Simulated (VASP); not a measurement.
A run of VASP 6.6.1 is set up as follows.

The input INCAR:

```
SYSTEM = InGaN2
ALGO     = Fast           ! electronic algorithm
EDIFF    = 1E-6           ! SCF threshold, eV
ENCUT    = 520            ! plane-wave cutoff, eV
GGA      = PE             ! functional
ISIF     = 2              ! what is computed and relaxed
ISMEAR   = 0              ! smearing method
KPAR     = 8            
LASPH    = .True.         ! aspherical terms in the spheres
LCHARG   = .True.         ! write CHGCAR
LREAL    = .False.        ! projectors in reciprocal space
LVHAR    = .True.       
LWAVE    = .False.        ! write WAVECAR
NELM     = 100            ! most SCF steps
PREC     = Accurate       ! precision mode
SIGMA    = 0.05           ! smearing width, eV
```

File KPOINTS:

```
k-points
0
Gamma
  8 5 3
  0 0 0
```

POSCAR

```
InGaN2                                  
1.0
    3.3704729479      0.0000000000      0.0000000000
    0.0000000000      5.4601661756      0.0000000000
    0.0000000000      0.0000000000     11.9482439313
  Ga              N               In            
     4     8     4
Direct
     0.0000000000000000    0.0036012774238794    0.1471437215677717
     0.5000000000000000    0.0025439364821016    0.3745218874367882
     0.5000000000000000    0.5025439364821017    0.0681919176632105
     0.0000000000000000    0.5036012774238793    0.2955700835322269
     0.0000000000000000    0.6319280376351482    0.1403297917547888
     0.5000000000000000    0.6343411053038942    0.3661317859195866
     0.5000000000000000    0.1343411053038944    0.0765820191804121
     0.0000000000000000    0.1319280376351481    0.3023840133452097
     0.0000000000000000    0.6071024443429491    0.6379608604855893
     0.5000000000000000    0.6059763864317093    0.9119012573898244
     0.5000000000000000    0.1059763864317094    0.5308125477101742
     0.0000000000000000    0.1071024443429491    0.8047529446144093
     0.0000000000000000    0.0013474282876952    0.6313563200918586
     0.5000000000000000    0.0011593840926224    0.9045197789268548
     0.5000000000000000    0.5011593840926222    0.5381940261731438
     0.0000000000000000    0.5013474282876951    0.8113574850081400
```

Potentials or basis: VASP PAW PBE potentials, release 64 (Ga_d, N, In_d).

Run with:

```console
$ cat potpaw_PBE.64/Ga_d/POTCAR potpaw_PBE.64/N/POTCAR potpaw_PBE.64/In_d/POTCAR > POTCAR
$ mpirun -np 8 vasp_std > vasp.out
```

Question: What does it give for the largest force?

Answer: 0.016 eV/Å.

Question: What does it give for the band gap on the k mesh?

Answer: 0.26 eV, direct.

Question: What does it give for the pressure?

Answer: 0.5 GPa.

Stress tensor (GPa, compression positive):
```
1.05 0.00 0.00
0.00 0.39 0.00
0.00 0.00 0.07
```

Caveat: spin-orbit coupling is left out, which moves the levels of the heavy elements.

The VASP run behind this (16 atoms in its input) took 3.2 min of wall time on 8 MPI ranks of Intel Xeon Platinum 8488C (Sapphire Rapids). The host was shared, so the time is rough.
